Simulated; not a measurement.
Level of theory: DFT PBE, scalar-relativistic, plane waves, PAW. All cells share a 420 eV cutoff and Γ-centred k meshes spaced at most about 0.3 Å⁻¹ (about 0.25 or finer for metals, 2π included). No spin polarisation.

All energies are static (0 K, no zero-point motion).

Problem. Which of these relaxed structures of BeAs is the lowest in energy?
A.

```xyz
4
Lattice="3.7324 0.0000 0.0000 -1.8662 3.2324 0.0000 0.0000 0.0000 4.6689" Properties=species:S:1:pos:R:3 pbc="T T T"
Be    0.0000    0.0000    0.0000
Be    0.0000    0.0000    2.3344
As    0.0000    2.1549    1.1672
As    1.8662    1.0775    3.5017
```

B.

```xyz
2
Lattice="0.0000 2.4145 2.4145 2.4145 0.0000 2.4145 2.4145 2.4145 0.0000" Properties=species:S:1:pos:R:3 pbc="T T T"
Be    2.4145    2.4145    2.4145
As    0.0000    0.0000    0.0000
```

C.

```xyz
4
Lattice="3.2282 0.0000 0.0000 0.0000 3.2282 0.0000 0.0000 0.0000 7.5754" Properties=species:S:1:pos:R:3 pbc="T T T"
Be    0.0000    0.0000    0.0000
Be    1.6141    1.6141    0.0000
As    0.0000    1.6141    1.6733
As    1.6141    0.0000    5.9020
```

D.

```xyz
2
Lattice="3.0399 0.0000 0.0000 0.0000 3.0399 0.0000 0.0000 0.0000 3.0399" Properties=species:S:1:pos:R:3 pbc="T T T"
Be    0.0000    0.0000    0.0000
As    1.5199    1.5199    1.5199
```

Solution. C. The next of these, A, lies 36 meV/atom higher. Forms: C P4/nmm; A nickel arsenide type, P6_3/mmc; B rock salt type, Fm-3m; D caesium chloride type, Pm-3m. Counting As atoms around Be (those within 1.25 times the shortest such distance or 1.15 times the sum of covalent radii; the shortest distance is added where it is long for a bond): C has Be 4; A has Be 6; B has Be 6; D has Be 8 from 2.6 Å. All come from invented guesses. Shaken at random and relaxed again, C falls into a cell with space group Pmmn (No. 59), 36 meV/atom lower and the lowest form computed, so it is a saddle point or a shallow minimum. Even the lowest of the cells shown lies +0.06 eV/atom against the elements.

No dispersion correction is applied, so the spacing and binding between layers, chains or molecules are poorly described (P4/nmm), and this can change margins and order among such cells. In Fm-3m, Pm-3m an odd number of electrons in the primitive cell allows no gap without spin; a larger cell or a magnetic state could open one. Cells without such a test can be saddle points. Some structure types and database cells were kept out of the candidates from the start, so a known form may be missing.
